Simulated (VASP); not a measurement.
A run of VASP 6.6.1 is set up as follows.

File INCAR:

```
SYSTEM = MgSe
PREC     = Accurate       ! precision mode
ENCUT    = 520            ! plane-wave cutoff, eV
EDIFF    = 1E-7           ! SCF threshold, eV
ISMEAR   = 0              ! smearing method
SIGMA    = 0.02           ! smearing width, eV
LREAL    = .False.        ! projectors in reciprocal space
LASPH    = .True.         ! aspherical terms in the spheres
NELM     = 80             ! most SCF steps
ALGO     = Fast           ! electronic algorithm
ISIF     = 2              ! what is computed and relaxed
LWAVE    = .False.        ! write WAVECAR
LCHARG   = .False.        ! write CHGCAR
GGA      = PS             ! functional
```

File KPOINTS:

```
regular mesh
0
Gamma
  7 5 7
  0 0 0
```

File POSCAR:

```
MgSe                                    
1.0
    4.1867114257      0.0000000000      0.0000000000
    0.0000000000      5.9209040800      0.0000000000
    0.0000000000      0.0000000000      4.2057248458
  Mg              Se            
     2     2
Direct
     0.0000000000000000    0.0003478855770114    0.0000000000000000
     0.5000000000000000    0.5003478855770114    0.5000000000000000
     0.0000000000000000    0.2496521144229886    0.5000000000000000
     0.5000000000000000    0.7496521144229886    0.0000000000000000
```

The input KPOINTS_OPT:

```
path GXSYGZURTZ,YT,UX,SR
15
line-mode
reciprocal
 0.0000000000  0.0000000000  0.0000000000  G
-0.5000000000  0.0000000000  0.0000000000  X

-0.5000000000  0.0000000000  0.0000000000  X
-0.5000000000  0.0000000000 -0.5000000000  S

-0.5000000000  0.0000000000 -0.5000000000  S
 0.0000000000  0.0000000000 -0.5000000000  Y

 0.0000000000  0.0000000000 -0.5000000000  Y
 0.0000000000  0.0000000000  0.0000000000  G

 0.0000000000  0.0000000000  0.0000000000  G
 0.0000000000 -0.5000000000  0.0000000000  Z

 0.0000000000 -0.5000000000  0.0000000000  Z
-0.5000000000 -0.5000000000  0.0000000000  U

-0.5000000000 -0.5000000000  0.0000000000  U
-0.5000000000 -0.5000000000 -0.5000000000  R

-0.5000000000 -0.5000000000 -0.5000000000  R
 0.0000000000 -0.5000000000 -0.5000000000  T

 0.0000000000 -0.5000000000 -0.5000000000  T
 0.0000000000 -0.5000000000  0.0000000000  Z

 0.0000000000  0.0000000000 -0.5000000000  Y
 0.0000000000 -0.5000000000 -0.5000000000  T

-0.5000000000 -0.5000000000  0.0000000000  U
-0.5000000000  0.0000000000  0.0000000000  X

-0.5000000000  0.0000000000 -0.5000000000  S
-0.5000000000 -0.5000000000 -0.5000000000  R
```

Potentials or basis: VASP PAW PBE potentials, release 64 (Mg, Se).

The run is started by

```bash
$ cat potpaw_PBE.64/Mg/POTCAR potpaw_PBE.64/Se/POTCAR > POTCAR
$ mpirun -np 1 vasp_std > vasp.out
```

Question: What does it give for the largest force?

Answer: 0.006 eV/Å.

Question: What does it give for the band gap on the k mesh?

Answer: 2.53 eV.

Levels at the corners of the path, in eV from the valence-band top:
```csv
point,band 6,band 7,band 8,band 9,band 10,band 11
Γ,-0.02,-0.01,0.00,2.53,3.27,4.80
X,-1.52,-0.42,-0.42,5.43,5.43,6.24
X,-1.52,-0.42,-0.42,5.43,5.43,6.24
S,-1.14,-1.14,-1.14,3.27,3.27,4.82
S,-1.14,-1.14,-1.14,3.27,3.27,4.82
Y,-1.53,-0.40,-0.40,5.47,5.47,6.25
Y,-1.53,-0.40,-0.40,5.47,5.47,6.25
Γ,-0.02,-0.01,0.00,2.53,3.27,4.80
Γ,-0.02,-0.01,0.00,2.53,3.27,4.80
Z,-0.66,-0.63,-0.63,4.49,4.49,5.59
Z,-0.66,-0.63,-0.63,4.49,4.49,5.59
U,-0.40,-0.38,-0.38,4.14,4.14,6.82
U,-0.40,-0.38,-0.38,4.14,4.14,6.82
R,-1.94,-1.45,-1.45,5.08,5.08,7.15
R,-1.94,-1.45,-1.45,5.08,5.08,7.15
T,-0.38,-0.37,-0.37,4.16,4.16,6.87
T,-0.38,-0.37,-0.37,4.16,4.16,6.87
Z,-0.66,-0.63,-0.63,4.49,4.49,5.59
Y,-1.53,-0.40,-0.40,5.47,5.47,6.25
T,-0.38,-0.37,-0.37,4.16,4.16,6.87
U,-0.40,-0.38,-0.38,4.14,4.14,6.82
X,-1.52,-0.42,-0.42,5.43,5.43,6.24
S,-1.14,-1.14,-1.14,3.27,3.27,4.82
R,-1.94,-1.45,-1.45,5.08,5.08,7.15
```

Caveat: the PAW data sets were made with another functional, which shifts forces and pressure a little.

Run time: the PBEsol band structure behind this (4 atoms in its input) needed 3 min on one MPI rank of AMD EPYC 7R13 (Zen 3). The host was shared, so the time is rough.
